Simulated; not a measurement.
This is a band-structure calculation with a plane-wave code on YOF built on the PbFCl prototype; the level of theory is PBE. Cell and atoms come from a relaxation with r2SCAN.

```yaml
crystal:
  lattice:
    - [3.8659754526, 0.0, 0.0]
    - [0.0, 3.8659754526, 0.0]
    - [0.0, 0.0, 5.4952158659]
  atoms:
    - { symbol: O, position: [0.5, 0.5, 0.0] }
    - { symbol: O, position: [0.0, 0.0, 0.0] }
    - { symbol: "Y", position: [0.5, 0.0, 0.8029226463] }
    - { symbol: "Y", position: [0.0, 0.5, 0.1970773537] }
    - { symbol: F, position: [0.5, 0.0, 0.4011748608] }
    - { symbol: F, position: [0.0, 0.5, 0.5988251392] }
kpoints:
  mp_grid: { grid: [6, 6, 6] }
  band_path:
    path:
      - [[0.0, 0.0, 0.0], [2.239465120197e-51, 0.5, 7.85265080769e-35], [0.5, 0.5, 8.643939755044e-35], [0.0, 0.0, 0.0], [1.525625610367e-52, -8.058345311949e-52, 0.5], [1.854097422368e-51, 0.5, 0.5], [0.5, 0.5, 0.5], [1.525625610367e-52, -8.058345311949e-52, 0.5]]
      - [[2.239465120197e-51, 0.5, 7.85265080769e-35], [1.854097422368e-51, 0.5, 0.5]]
      - [[0.5, 0.5, 8.643939755044e-35], [0.5, 0.5, 0.5]]
    npoints: 10
hamiltonian:
  xc: pbe
scf:
  occupations: { method: fermi_dirac, width: 0.02 }
  n_extra_bands: 5
output:
  forces: true
  stress: true
  eigenvalues: true
  write_density: true
  write_potential: true
  elf: true
  volumetric_format: npy
```

Some lines of the output have been replaced by numbered gaps.
```
Pseudopotential: O, paw, valence charge 6, recommended cutoff 420 eV (normal)
Pseudopotential: Y, paw, valence charge 11, recommended cutoff 420 eV (normal)
Pseudopotential: F, paw, valence charge 7, recommended cutoff 420 eV (normal)
Functional definition: PBE
Crystal: 6 atoms, lattice volume = 82.130 Å³
Basis set: ecut = 420 eV, 1627 PW (Γ)
[1]
Symmetry: 16 space group operations
Space group: P4/nmm (ITA 129)
[2]
Free energy (F): -10461.145883 eV
Fermi energy:    10.092064 eV
--- Per-component energies (eV) ---
  E_band       = -229.901300
  E_kinetic    = 1380.932383
  E_local      = -2833.530842
  E_nonlocal   = 341.900256
  E_hartree    = 994.612201
  E_xc         = -659.398781
  E_vxc        = -798.247833
  E_paw        = -6368.086314
  E_vpaw       = -310.191397
  E_ewald      = -3317.583875
--- Forces (eV/Å), atoms counted from 1 ---
[3]
--- Stress (GPa, compression-positive) ---
[4]
```

Q: What stood in the gaps? They hold the stress, the forces, the band count, the count of irreducible k points.

A:
```
[1]
Bands: 29, of which v1, the nominal top of the filled ones, is band 24 counted from 1 (23 counted from 0)
[2]
k-points: 40 of 216
[3]
  atom   1  O       0.00000      0.00000      0.00000
  atom   2  O       0.00000      0.00000      0.00000
  atom   3  Y       0.00000      0.00000    -0.02570
  atom   4  Y       0.00000      0.00000      0.02570
  atom   5  F       0.00000      0.00000      0.04676
  atom   6  F       0.00000      0.00000    -0.04676
[4]
        2.833853       0.000000       0.000000
        0.000000       2.833853       0.000000
        0.000000       0.000000       2.446258
  P = ⅓ Tr σ = 2.7047 GPa (27.047 kbar)
```

Command: `dft run input.yaml --threads 2 --pin off --max-ram 20275MiB --backend cpu --events-out ev --progress --plain --runs-dir out`. It took 3.6 s on 2 threads of AMD EPYC 7R13 Processor (Zen 3) (shared host), load about 3.9 per core; peak host memory 0.61 GiB.

The calculation is spin-unpolarised, and the structure need not be a phase that has been made.
